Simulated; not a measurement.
An ordered 8-atom cell of In3GaP4 on the zincblende lattice (P-43m), relaxed with r2SCAN: the symmetry is P-43m (No. 215, cubic); conventional cell a = 5.792 Å, 24.29 Å³ an atom. Ga has 4 P at 2.40 Å; P has 1 Ga at 2.40 Å and 3 In at 2.55 Å; In has 4 P at 2.55 Å. The primitive cell holds 8 atoms in 194.34 Å³. These are computed values for a non-magnetic cell that may be hypothetical; none is a measurement.

Computed values: Without spin-orbit coupling PBE's valence top is a threefold level at Γ and the gap is 0.780 eV; with it the level splits into four states above two, Δ₀ = 0.101 eV apart. HSE06 (4×4×4) gives a least gap of 1.58 eV, direct. In PBE's bands the lowest conduction level rises by 0.150 eV from Γ to the point 0.0542 1/Å along Γ–X; the direct gap at Γ is 0.78 eV. r2SCAN's ε∞ is 9.73.

If the centre of gravity stays and the conduction band doesn't move, what gap follows with spin-orbit coupling?
The fourfold level rises by Δ₀/3 = 0.034 eV and the twofold one falls by 2Δ₀/3, so E_g ≈ 0.780 − 0.034 = 0.746 eV. The PBE+SOC run gives 0.751 eV, +0.004 eV from the estimate.

At what wavelength does absorption set in by HSE06, excitons left aside?
λ = 1239.84 eV nm/E: 785 nm for the least gap.

Estimate the electron mass at Γ from the rise of PBE's conduction level.
A parabola gives m*/mₑ = (ħ²/2mₑ) k²/ΔE = 3.810 × 0.0542²/0.150 = 0.075. The band flattens away from Γ; with E(1 + E/E_g) = ħ²k²/2m* the mass at the edge is 0.075/(1 + 0.150/0.78) = 0.063 (1/E_g is only a rough value for the bending). It is PBE's mass, and a gap that is too small makes it too light.

What refractive index and reflectivity at normal incidence follow, below the gap and above the phonons?
n = √9.73 = 3.119; R = ((n − 1)/(n + 1))² = (2.119/4.119)² = 26.5 % a face.

Only the levels marked +SOC include spin-orbit coupling.

The meshes of the hybrids are coarse, so their gaps aren't converged to the digits shown.

Cost: 6 timed runs behind this (inputs of 8 atoms) took 3 to 62 s of wall time each (median 8 s), on 4 threads of AMD EPYC 9B45 (Zen 5). Among them: PBE band structure, 3 s; PBE relaxation, 4.1 s; r2SCAN relaxation, 7.3 s; HSE06 single point, 62 s. Launch command: `dft run input.yaml --threads 4 --pin off --max-ram 6451MiB --backend cpu --events-out ev --progress --plain --runs-dir out`. This isn't a like-for-like benchmark. The hosts were shared, and the program was a development build.
